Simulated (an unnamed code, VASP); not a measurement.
Two plane-wave programs on Ni

```xyz
1
Lattice="0.0000 1.7572 1.7572 1.7572 0.0000 1.7572 1.7572 1.7572 0.0000" Properties=species:S:1:pos:R:3 pbc="T T T"
Ni    0.0000    0.0000    0.0000
```

Alike in both runs: task single point; functional PBE; k mesh 15 × 15 × 15; occupations methfessel-paxton of order 1, width 0.03 eV; no spin polarisation.

```csv
,VASP,unnamed code
version,VASP 6.6.1,unnamed code
potentials or method,"VASP PAW PBE potentials, release 64 (Ni)","plane waves (420 eV) with PAW, scalar-relativistic"
plane-wave cutoff (eV),520,420
valence electrons in the cell,10,18
```

|  | VASP | unnamed code | unnamed code less VASP |
| --- | --- | --- | --- |
| pressure (GPa) | -0.8 | -0.8 | 0.00 |

The functional is the same, so the differences come from potentials, cutoffs and numerics. The two sets of potentials don't hold the same shells in valence.

Caveats: the run has no spin polarisation. Spin polarisation is off, so any magnetic state and its effect on volume and gap are missing.

Time and hardware:

|  | VASP | unnamed code |
| --- | --- | --- |
| wall time | not given | 3 s |
| run on | 1 core | 1 thread |
| processor | AMD EPYC 7R13 | Intel Xeon Platinum 8259CL (Skylake/Cascade Lake) |
| launch command | `mpirun -np 1 vasp_std > vasp.out` | `dft run input.yaml --threads 1 --pin off --max-ram 3584MiB --backend cpu --events-out ev --progress --plain --runs-dir out` |

Each run was timed once on a host shared with other jobs, which can slow it. A run may also have computed things that aren't shown. The unnamed code was a development build. These times show the scale of the cost.
